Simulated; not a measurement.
A relaxed cell of BAs is given with its symmetry left out. The cell was found from a structure generator's guess, not taken from experiment.

Theory: DFT PBE, scalar-relativistic, plane waves, PAW. Cutoff 420 eV, Γ-centred mesh, Gaussian smearing, no spin polarisation.

```
CELL_PARAMETERS angstrom
6.63475 0.00000 0.00000
0.00000 3.43938 0.00000
0.00000 0.00000 5.71191
ATOMIC_POSITIONS crystal
B 0.16008 0.25000 0.59898
B 0.33992 0.75000 0.09898
B 0.66008 0.25000 0.90102
B 0.83992 0.75000 0.40102
As 0.83681 0.25000 0.60841
As 0.66319 0.75000 0.10841
As 0.33681 0.25000 0.89159
As 0.16319 0.75000 0.39159
```

The zero of energy is the elements' standard structures at the same level; no fitted shifts are applied.

Problem. Find its symmetry and describe it.

Solution. Pnma (No. 62). Conventional cell: a = 6.635 Å, b = 3.439 Å, c = 5.712 Å. B has 4 As at 2.04–2.15 Å; As is surrounded by 4 B at 2.04–2.15 Å.

Problem. What is its formation energy per atom?

Solution. +0.216 eV/atom. A positive value: parting into the elements would lower its energy.

Problem. Is it a metal?

Solution. No, the gap on the 6×10×6 mesh is 0.44 eV.

Problem. From what recipe could a structure generator have reached it?

Solution. One such recipe: 4-connected net, two elements alternating (Pnma, No. 62). Other recipes can lead to the same cell.

The last run used a 6×10×6 mesh (in the run's order of axes) for its 8-atom cell and Gaussian smearing of 0.02 eV. Kohn–Sham gaps at this level usually fall short of measured ones. The reference form of As is held partly by dispersion forces, which this level lacks. A structure relaxed within its symmetry needn't be a true minimum. Another cell of BAs relaxed alike, in Pmmn, lies 39 meV/atom lower, so this cell isn't the stable form at this level.

Wall-clock times, where recorded: PBE single point (8 atoms), 14 s; PBE cell relaxation (3 runs, 8 to 12 atoms), 3.4 to 5 min each. They ran on one thread of Intel Xeon at 2.5 GHz (Skylake/Cascade Lake). Launch command: `dft run input.yaml --threads 1 --pin off --max-ram 2560MiB --backend cpu --events-out ev --progress --plain --runs-dir out`. This isn't a like-for-like benchmark. The hosts were shared with other jobs. The program was a development build.
